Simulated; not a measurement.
**Li2HfF6, a strained cell with displaced atoms**

```
Hf Li F
1.0
     2.55544    4.29940    0.01994
    -2.50955    4.27290    0.06078
    -0.03813    0.04351    4.48993
Hf Li F
1 2 6
Direct
  0.98693 0.01417 0.01446
  0.34025 0.32803 0.50738
  0.67014 0.66818 0.49784
  0.02247 0.31434 0.24038
  0.66730 0.00144 0.23897
  0.34392 0.66752 0.25301
  0.68119 0.33287 0.71900
  0.30473 0.99447 0.73411
  0.01369 0.68452 0.73605
```

Method: r2SCAN, no spin polarisation; PAW, plane waves to 500 eV, 4×4×4 (shifted by 0.5, 0.5, 0 steps) mesh, methfessel-paxton occupations (width 0.1878 eV), atoms fixed.

Task: Describe some of the short contacts.

Result: Li–F at 1.89 Å: least valence density 0.18 e/Å³ and ELF 0.03 there, a closed-shell (ionic or weak) contact. Hf–F at 1.90 Å: least valence density 1.05 e/Å³ and ELF 0.23 there. These are pseudo-fields; inside the PAW spheres they differ from the all-electron ones.

Task: What does the stress say?

Result: The pressure is 4.4 GPa (compression positive), so with the atoms held at these fractions the cell would first expand; the forces are large, so a full relaxation may end otherwise. The principal stresses -2.7, 6.3, 9.5 GPa differ, so its shape would change too.

Task: Which atom feels the largest force, and which way?

Result: The largest is on Hf1: 2.68 eV/Å, components (1.87, -0.18, -1.91). It makes 133° with the line to a nearest neighbour, F4 at 1.90 Å.

Task: What is the character of the valence top and the conduction bottom?

Result: Within 0.7 eV of the edges, the states project mainly on F p (99 %) below the gap and on Hf d (80 %) and F p (15 %) above it.

Task: Metal or insulator? Give the gap.

Result: The gap on the k mesh is 8.24 eV; the mesh may miss the band edges, so the true gap of this level can be smaller.

Task: Is it stable against the elements?

Result: -3.67 eV an atom against the elements' usual phases (free molecules for gases, crystals otherwise, with no correction for O₂ or N₂), so it is bound against them; other compounds may still compete. Relaxing would lower it.

Origin: a strained cell with displaced atoms, so it need not be a known compound. Caveats: an odd or shifted mesh can miss the band edges, so this level's true gap may be smaller; atoms or cell far from equilibrium; wide smearing.

Run time: the run behind this (9 atoms in its input) needed 41 s of wall time on 2 threads (processor not recorded). The program was a development build.
